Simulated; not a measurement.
**BaO: energy against volume in PBE, exact exchange and the RPA**

An exercise on one series of results from a longer session: the logs are not shown, and one member is left open.

Program: an electronic-structure code. PBE orbitals, norm-conserving pseudopotentials, plane waves. (Calculated; spin-unpolarised; the phase may be known or hypothetical.)

### The cell

The cell was relaxed beforehand with r2SCAN; volume changes: +0 %, -5 %, +5 %, -10 %, +10 %.

The symmetry is Pm-3m (No. 221, cubic); a = 3.319 Å in the conventional setting, 18.28 Å³ an atom. Around Ba lie 8 O at 2.87 Å; around O lie 8 Ba at 2.87 Å.

Structure file:

```
CELL_PARAMETERS angstrom
3.31891 0.00000 0.00000
0.00000 3.31891 0.00000
0.00000 0.00000 3.31891
ATOMIC_POSITIONS crystal
Ba 0.00000 0.00000 0.00000
O 0.50000 0.50000 0.50000
```

Set-up of the first run:

File input.yaml:

```yaml
crystal:
  lattice:
    - [3.318907705, 0.0, 0.0]
    - [0.0, 3.318907705, 0.0]
    - [0.0, 0.0, 3.318907705]
  atoms:
    - { symbol: Ba, position: [0.0, 0.0, 0.0] }
    - { symbol: O, position: [0.5, 0.5, 0.5] }
kpoints:
  mp_grid: { grid: [4, 4, 4] }
hamiltonian:
  xc: pbe
  pseudopotentials: { kind: nc }
scf:
  occupations: { method: fixed }
output:
  rpa_energy:
    ecut_chi_ladder: [162, 182, 202, 224, 246]
    long_wavelength: optical_limit
basis:
  ecutwfc: 1240.0
```

Steps of the session up to this table: The unscaled cell; Volume -5 %; Volume +5 %; Volume -10 %; Volume +10 %.

One of the session's tables, all rows but one given; the rest of the session is left out.

It belongs to the step «The three curves». Energies in meV/atom from the unscaled cell:

```
volume (Å³/atom)   PBE  exact exchange  EXX+RPA  RPA correlation
          16.451  72.3           135.4     52.2            -83.2
          17.365     ?               ?        ?                ?
          18.279   0.0             0.0      0.0              0.0
          19.193   3.0           -16.9     16.5             33.4
          20.107  23.9            -9.9     48.3             58.2
```

Estimate the missing values for volume (Å³/atom) = 17.365.

Worked estimate for «PBE». A straight line through the neighbours (16.451, 72.3) and (18.279, 0.0) gives 72.3 + (0.0 − 72.3) × (17.365 − 16.451) / (18.279 − 16.451) = 36.2; a parabola fitted to 3 rows on both sides gives 23.1.

As computed: PBE: 20.6; exact exchange: 47.7; EXX+RPA: 7.4; RPA correlation: -40.3. In «PBE» the line misses by +15.6 and the parabola by +2.5.

Timing: 5 timed runs behind this (inputs of 2 atoms) took 29 to 51 s of wall time each (median 46 s), on one NVIDIA H100 GPU, with 2 threads of AMD EPYC 7R13 (Zen 3). The hosts were shared, so the times are rough. The program was a development build.
